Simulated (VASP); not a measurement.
# Y (an interface model) in VASP: further runs, part 2 of 2

VASP 6.6.1.

### Step 3. Relaxation of cell and atoms, PBEsol

The input, INCAR:

```
SYSTEM = Y
PREC     = Accurate       ! precision mode
ENCUT    = 520            ! plane-wave cutoff, eV
EDIFF    = 1E-6           ! SCF threshold, eV
ISMEAR   = 1              ! smearing method
SIGMA    = 0.1            ! smearing width, eV
LREAL    = .False.        ! projectors in reciprocal space
LASPH    = .True.         ! aspherical terms in the spheres
NELM     = 120            ! most SCF steps
ALGO     = Normal         ! electronic algorithm
ISIF     = 3              ! what is computed and relaxed
LWAVE    = .False.        ! write WAVECAR
LCHARG   = .False.        ! write CHGCAR
GGA      = PS             ! functional
IBRION   = 2              ! ionic algorithm
NSW      = 90             ! ionic steps
EDIFFG   = -0.01          ! ionic threshold
LATTICE_CONSTRAINTS= .FALSE. .FALSE. .TRUE.
KPAR     = 4
```

The input, KPOINTS:

```
Automatic mesh
0
Gamma
  15 15 3
  0 0 0
```

The input, POSCAR:

```
Y
1.0
    3.5869355400      0.0000000000      0.0000000000
   -1.7934677700      3.1063773500      0.0000000000
    0.0000000000      0.0000000000     33.5976295600
Y
12
Direct
    0.0000000000      0.0000000000      0.0000000000
    0.3333330000      0.6666670000      0.0833333300
    0.0000000000      0.0000000000      0.1666666700
    0.3333330000      0.6666670000      0.2500000000
    0.6666670000      0.3333330000      0.3333333300
    0.0000000000      0.0000000000      0.4166666700
    0.6666670000      0.3333330000      0.5000000000
    0.0000000000      0.0000000000      0.5833333300
    0.3333330000      0.6666670000      0.6666666700
    0.6666670000      0.3333330000      0.7500000000
    0.3333330000      0.6666670000      0.8333333300
    0.6666670000      0.3333330000      0.9166666700
```

Potentials or basis: VASP PAW PBE potentials, release 64 (Y_sv).

Run with:

```
cat potpaw_PBE.64/Y_sv/POTCAR > POTCAR
mpirun -np 4 vasp_std > vasp.out
```

OUTCAR:

```text
SYSTEM = Y
   PREC = Accurate
   ENCUT = 520
   EDIFF = 1E-6
   ISMEAR = 1
   LREAL = .False.
   LASPH = .True.
   NELM = 120
   ISIF = 3
   GGA = PS
   IBRION = 2
   NSW = 90
   EDIFFG = -0.01

 ion  position               nearest neighbor table
   1  0.000  0.000  0.000-   2 3.48  12 3.48  12 3.48   2 3.48  12 3.48   2 3.48
   2  0.333  0.667  0.083-   1 3.48   3 3.48   1 3.48   1 3.48   3 3.48   3 3.48
   3  0.000  0.000  0.167-   4 3.48   2 3.48   4 3.48   4 3.48   2 3.48   2 3.48
   4  0.333  0.667  0.250-   3 3.48   5 3.48   5 3.48   3 3.48   3 3.48   5 3.48
   5  0.667  0.333  0.333-   4 3.48   4 3.48   6 3.48   6 3.48   6 3.48   4 3.48
   6  0.000  0.000  0.417-   7 3.48   5 3.48   7 3.48   7 3.48   5 3.48   5 3.48
   7  0.667  0.333  0.500-   6 3.48   8 3.48   6 3.48   8 3.48   6 3.48   8 3.48
   8  0.000  0.000  0.583-   7 3.48   9 3.48   7 3.48   7 3.48   9 3.48   9 3.48
   9  0.333  0.667  0.667-  10 3.48  10 3.48   8 3.48   8 3.48   8 3.48  10 3.48
  10  0.667  0.333  0.750-   9 3.48  11 3.48   9 3.48  11 3.48   9 3.48  11 3.48
  11  0.333  0.667  0.833-  10 3.48  10 3.48  12 3.48  12 3.48  10 3.48  12 3.48
[... 507 lines left out ...]
 cond. band min:       3.1307451381   @ k =   0.4000   0.0000   0.0000
 fundamental gap:      0.0012574352
 Fermi energy:         3.1295873801

 k-point     1 :       0.0000    0.0000    0.0000
  band No.  band energies     occupation
      1     -39.3750      2.00000
      2     -39.3723      2.00000
      3     -39.3723      2.00000
      4     -39.3411      2.00000
      5     -39.3411      2.00000
      6     -39.3314      2.00000
[... 1933 lines left out ...]
     77       3.8907     -0.00000
     78       3.8907     -0.00000

 [... further k-points ...]

 [bands above 78 left out]

------------------------ aborting loop because EDIFF is reached ----------------------------------------

  FORCE on cell =-STRESS in cart. coord.  units (eV):
  Direction    XX          YY          ZZ          XY          YZ          ZX
  --------------------------------------------------------------------------------------
  -------------------------------------------------------------------------------------
  Total       -2.4816145     -2.4816146      0.0196215     -0.0000000      0.0000000      0.0000000
  in kB      -10.5548182    -10.5548185      0.0834543     -0.0000000      0.0000000      0.0000000
  external PRESSURE =      -7.0087274 kB  Pullay stress =       0.0000000 kB
[... 27 lines left out ...]
  FREE ENERGIE OF THE ION-ELECTRON SYSTEM (eV)
  ---------------------------------------------------
  free  energy   TOTEN  =       -81.7414668939 eV

  energy  without entropy=      -81.7398950096  energy(sigma->0) =      -81.74094293

 reached required accuracy - stopping structural energy minimisation
```

OSZICAR:

```text
N       E                     dE             d eps       ncg     rms          rms(c)
DAV:   1     0.844028323081E+03    0.84403E+03   -0.65115E+04 11534   0.161E+03
DAV:   2     0.123720763877E+02   -0.83166E+03   -0.80823E+03 12446   0.417E+02
DAV:   3    -0.707857777196E+02   -0.83158E+02   -0.79680E+02 17556   0.744E+01
[... 71 lines left out ...]
DAV:   1    -0.817414021363E+02    0.74988E-05   -0.16491E-02 13024   0.524E-01    0.755E-02
DAV:   2    -0.817414826942E+02   -0.80558E-04   -0.93861E-04 13829   0.103E-01    0.742E-02
DAV:   3    -0.817414709807E+02    0.11714E-04   -0.13188E-04 16456   0.377E-02    0.382E-02
DAV:   4    -0.817414671947E+02    0.37860E-05   -0.19654E-05 13300   0.174E-02    0.127E-02
DAV:   5    -0.817414668939E+02    0.30082E-06   -0.48935E-06 10812   0.691E-03
   7 F= -.81741467E+02 E0= -.81740943E+02  d E =-.568731E-04
```

It took 54 min on 4 MPI ranks of Intel Xeon Platinum 8559C (Emerald Rapids), shared host; peak memory 1.5 GiB.

Results:

* Free energy: -81.7415 eV
* Relaxed volume: 31.39 Å³/atom
* Relaxed cell: a = 3.587 Å, b = 3.587 Å, c = 33.808 Å, α = 90.00°, β = 90.00°, γ = 120.00°
* Space group after relaxing (to 0.05 Å): R-3m (No. 166)
* Energy gained by relaxing: 0.6 meV/atom
* Ionic steps: 7
* Pressure after relaxing: -0.7 GPa
* Largest force after relaxing: 0.006 eV/Å
* Band gap on the k mesh: none (metal or under the smearing width)

Forces on the atoms (eV/Å):
```
Y    0.000  0.000  0.006
Y    0.000  0.000 -0.003
Y    0.000  0.000  0.003
Y    0.000  0.000 -0.006
Y    0.000  0.000  0.006
Y    0.000  0.000 -0.003
Y    0.000  0.000  0.003
Y    0.000  0.000 -0.006
Y    0.000  0.000  0.006
Y    0.000  0.000 -0.003
Y    0.000  0.000  0.003
Y    0.000  0.000 -0.006
```

The path:
| step | energy change (eV) | largest force (eV/Å) | pressure (GPa) | volume (Å³) |
| --- | --- | --- | --- | --- |
| 1 | 0.0000 | 0.0708 | -0.45 | 374.36 |
| 2 | -0.0053 | 0.0515 | -0.67 | 376.25 |
| 3 | -0.0058 | 0.0448 | -0.74 | 376.96 |
| 4 | -0.0058 | 0.0436 | -0.76 | 377.11 |
| 5 | -0.0066 | 0.0299 | -0.74 | 376.99 |
| 6 | -0.0075 | 0.0111 | -0.70 | 376.68 |
| 7 | -0.0076 | 0.0056 | -0.70 | 376.70 |

Final structure:
```xyz
12
Lattice="3.5869 0.0000 0.0000 -1.7935 3.1064 0.0000 0.0000 0.0000 33.8078" Properties=species:S:1:pos:R:3 pbc="T T T"
Y     1.7935    3.1064    0.0076
Y     0.0000    2.0709    2.8316
Y     0.0000    0.0000    5.6203
Y     0.0000    2.0709    8.4443
Y     1.7935    1.0355   11.2768
Y     0.0000    0.0000   14.1009
Y     1.7935    1.0355   16.8895
Y     0.0000    0.0000   19.7136
Y     0.0000    2.0709   22.5461
Y     1.7935    1.0355   25.3702
Y     0.0000    2.0709   28.1588
Y     1.7935    1.0355   30.9829
```

Caveat: the PAW data sets were made with another functional, which shifts forces and pressure a little.

### Step 4. Single point, PBEsol

This run uses another cell than the first one, of 31.39 Å³/atom, 1.006 times its volume.

The input, INCAR:

```
SYSTEM = Y
  ALGO = Normal
  EDIFF = 1E-6
  ENCUT = 520
  GGA = PS
  ISIF = 2
  ISMEAR = 1
  KPAR = 4
  LASPH = .True.
  LCHARG = .False.
  LREAL = .False.
  LWAVE = .False.
  NELM = 60
  PREC = Accurate
  SIGMA = 0.1
```

The input, KPOINTS:

```
k-points
0
Gamma
  15 15 3
  0 0 0
```

The input, POSCAR:

```
Y                                       
1.0
    3.5869355400      0.0000000000      0.0000000000
   -1.7934677700      3.1063773500      0.0000000000
    0.0000000000      0.0000000000     33.8077578606
  Y             
    12
Direct
     1.0000000000000000    1.0000000000000000    0.0002245503344966
     0.3333330000000032    0.6666669999999968    0.0837573356192078
     0.0000000000000000    0.0000000000000000    0.1662426643807922
     0.3333330000000032    0.6666669999999968    0.2497754496655033
     0.6666669999999968    0.3333330000000032    0.3335578803344988
     0.0000000000000000    0.0000000000000000    0.4170906756192037
     0.6666669999999968    0.3333330000000032    0.4995759943807943
     0.0000000000000000    0.0000000000000000    0.5831087796655056
     0.3333330000000032    0.6666669999999968    0.6668912203344944
     0.6666669999999968    0.3333330000000032    0.7504240056192055
     0.3333330000000032    0.6666669999999968    0.8329093243807966
     0.6666669999999968    0.3333330000000032    0.9164421196655014
```

Run with:

```
cat potpaw_PBE.64/Y_sv/POTCAR > POTCAR
mpirun -np 4 vasp_std > vasp.out
```

It took 12 min on 4 MPI ranks of Intel Xeon Platinum 8559C (Emerald Rapids), shared host; peak memory 1.5 GiB.

Results (log left out):

```yaml
Free_energy: -81.7417 eV
Pressure: -0.7 GPa
Largest_force: 0.005 eV/Å
Band_gap_on_the_k_mesh: none (metal or under the smearing width)
```

Forces on the atoms (eV/Å):
```
Y    0.000  0.000  0.005
Y    0.000  0.000 -0.003
Y    0.000  0.000  0.003
Y    0.000  0.000 -0.005
Y    0.000  0.000  0.005
Y    0.000  0.000 -0.003
Y    0.000  0.000  0.003
Y    0.000  0.000 -0.005
Y    0.000  0.000  0.005
Y    0.000  0.000 -0.003
Y    0.000  0.000  0.003
Y    0.000  0.000 -0.005
```

Stress tensor (GPa, compression positive):
```
-1.05  0.00  0.00
 0.00 -1.05  0.00
 0.00  0.00  0.01
```

Levels at points of the mesh, in eV from the Fermi level:
```csv
k point,band 62,band 63,band 64,band 65,band 66,band 67,band 68,band 69,band 70,band 71
"(0.00, 0.00, 0.00)",0.67,0.85,0.85,0.89,0.91,1.04,1.41,1.41,1.58,1.58
```

Caveat: the PAW data sets were made with another functional, which shifts forces and pressure a little.
